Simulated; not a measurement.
Free-standing sheet of SrIBr (a trial structure of the 1H type), cell area 16.954 Å²:

```xyz
3
Lattice="4.4246 0.0000 0.0000 -2.2123 3.8318 0.0000 0.0000 0.0000 32.0000" Properties=species:S:1:pos:R:3 pbc="T T F"
Sr    0.0000    0.0000   16.1097
Br    0.0000    2.5545   17.8527
I     0.0000    2.5545   14.0376
```

Method: DFT PBE+D3(BJ), scalar-relativistic, plane waves, PAW. Cutoff 420 eV; k points 6×6×1 on the computed 3-atom cell (Γ-centred); Gaussian smearing, width 0.02 eV; no spin polarisation. No periodic images along c.

In an external field along +c, atoms held, its energy changes by -12.303 meV a cell at +0.2 V/Å and by -6.627 meV at −0.2 V/Å.

Q: What dipole and polarisability along c does the sheet have?

A: ΔE = −pF − αF²/2. The odd part gives p = −[ΔE(+F) − ΔE(−F)]/(2F) = 0.0142 e·Å a cell (0.068 D; the two faces differ). The even part gives α = −[ΔE(+F) + ΔE(−F)]/F² = 0.4732 e·Å²/V.

Q: What thickness does that polarisability stand for?

A: α/(ε0·A) = 0.4732 × 180.95/16.954 = 5.05 Å. For a slab of thickness t and dielectric constant ε this equals t(1 − 1/ε), so it is the thickness over which the sheet would screen the field wholly.

Q: Predict the energy change at +0.35 V/Å.

A: −p·0.35 − α·0.35²/2 = -33.95 meV; the calculation gives -33.96 meV, so the response is still linear.

Spin-orbit coupling is left out, which matters for the bands of heavy elements.

Wall times with 3 atoms in the input: PBE+D3(BJ) single point (2 runs), 22 s each; PBE+D3(BJ) cell relaxation, 30 s. They ran on one thread (processor not recorded). Each time covers all that its run computed. The program was a development build.
